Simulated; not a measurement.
The cell is CaCl₂ (2H monolayer); cell and atoms were relaxed with r2SCAN. In-plane lattice: a = 3.906 Å, b = 3.906 Å, γ = 120.0°; thickness between the outer nuclei 3.22 Å. Ca is surrounded by 6 Cl at 2.77 Å; Cl is surrounded by 3 Ca at 2.77 Å.

3 runs of the program on this cell differ in the functional (and in the settings that go with it). Levels are in eV from each run's valence top; v1 is the last filled band, c1 the first empty one.

Run A, mean stress -1.7 N/m (compression positive):
```
point     v2     v1    c1    c2
    Γ  -0.28  -0.07  5.16  5.94
    M  -0.65   0.00  4.55  6.86
    K  -0.95  -0.01  5.01  6.51
```

Run B, mean stress +0.4 N/m (compression positive):
```
point     v2     v1    c1    c2
    Γ  -0.28  -0.07  5.48  6.16
    M  -0.65   0.00  4.80  7.04
    K  -0.93  -0.01  5.25  6.70
```

Run C, mean stress 0.0 N/m (compression positive):
```
point     v2     v1    c1    c2
    Γ  -0.30  -0.07  6.10  6.79
    M  -0.68   0.00  5.27  7.71
    K  -0.96  -0.01  5.72  7.31
```

Problem. Match the runs to LDA, PBE, r2SCAN.

Solution. A is LDA, B is PBE, C is r2SCAN. In order of the gap: LDA 4.55, PBE 4.80, r2SCAN 5.27 eV. The stress vanishes for r2SCAN, which relaxed the cell.

No spin polarisation and no zero-point or thermal motion; the cell was built from a prototype and may be hypothetical.

Timing: 5 timed runs behind this (inputs of 3 atoms) took 6.5 to 35 s of wall time each (median 16 s), on 2 threads of AMD EPYC 7R13 (Zen 3), plus one NVIDIA H100 GPU for 2 of the runs. Among them: LDA single point, 6.5 s on 2 threads; r2SCAN relaxation, 35 s on one NVIDIA H100 GPU, with 2 threads. This isn't a like-for-like benchmark. The hosts were shared, so the times are rough. The program was a development build.
